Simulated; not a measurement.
# Calculated Mo-97 nuclear quadrupole resonance for Si₃Mo₅ under strain

Cell: a COD entry, relaxed with PBE at fixed cell and then changed (z compressed by 2 %, ions relaxed).

```
CELL_PARAMETERS angstrom
-4.81000 4.81000 2.40100
4.81000 -4.81000 2.40100
4.81000 4.81000 -2.40100
ATOMIC_POSITIONS crystal
Si 0.75000 0.75000 0.00000
Si 0.25000 0.25000 0.00000
Si 0.16765 0.66765 0.83529
Si 0.66765 0.83235 0.50000
Si 0.83235 0.33235 0.16471
Si 0.33235 0.16765 0.50000
Mo 0.25000 0.75000 0.50000
Mo 0.75000 0.25000 0.50000
Mo 0.72414 0.57704 0.30118
Mo 0.57704 0.27586 0.85290
Mo 0.27586 0.42296 0.69882
Mo 0.42296 0.72414 0.14710
Mo 0.77586 0.07704 0.85290
Mo 0.92296 0.77586 0.69882
Mo 0.22414 0.92296 0.14710
Mo 0.07704 0.22414 0.30118
```

Atoms are numbered from 1 in the order listed; like atoms form one site, named after its first atom.

All values are calculated (DFT, PBE, plane waves and PAW, scalar-relativistic, 420 eV cutoff, Γ-centred 8×8×8 k-points, Fermi–Dirac smearing 0.05 eV), not measured.

Mo-97: I = 5/2, Q = 255.0 mb (year-2017 value). Static lattice, zero field.

Sites with a gradient: Mo7 (atoms 7, 8; 2 Mo at 2.40 Å, 4 Si at 2.58 Å); Mo9 (atoms 9, 10, 11, 12, 13, 14, …; 6 Si at 2.52–2.76 Å, 9 Mo at 2.70–3.22 Å).

Task: The simulated spectrum has lines at 3.29, 5.39, 5.79, 6.57, 11.2 MHz. Sort them into the sets that belong together, and say which site each set most likely comes from.

Result: For I = 5/2 and η = 0 the lines are 3|C_Q|/20 and twice that; η pulls their ratio below 2. At large η the states mix, and weaker lines appear at sums of the main ones; lines under 5 % of the strongest are left out. Mo7: 3.29, 6.57 MHz (|C_Q| = 21.9 MHz, η = 0.00). Mo9: 5.39, 5.79, 11.2 MHz (|C_Q| = 21.6 MHz, η = 0.91).

The sites follow from the calculation. An axis of threefold or higher order runs through Mo7, so V_zz lies along it and η is zero.

The run finds no gap above 0.1 eV (a metal, or nearly one), so the gradients can move by 10 % or more with the k-mesh. Without spin–orbit coupling (the program notes it for Mo) the gradients can shift by some per cent, and by up to a factor of two, as the program warns. At this changed cell the PBE pressure is 9 GPa.

Run time: the run behind this (16 atoms in its input) took 40 s of wall time on 4 threads of Intel Xeon Platinum 8375C (Ice Lake), with a peak memory of 1.6 GiB. The command was `dft run input.yaml --threads 4 --pin off --max-ram 8192MiB --backend cpu --events-out ev --progress --plain --runs-dir out`. The host was shared, and the program was a development build.
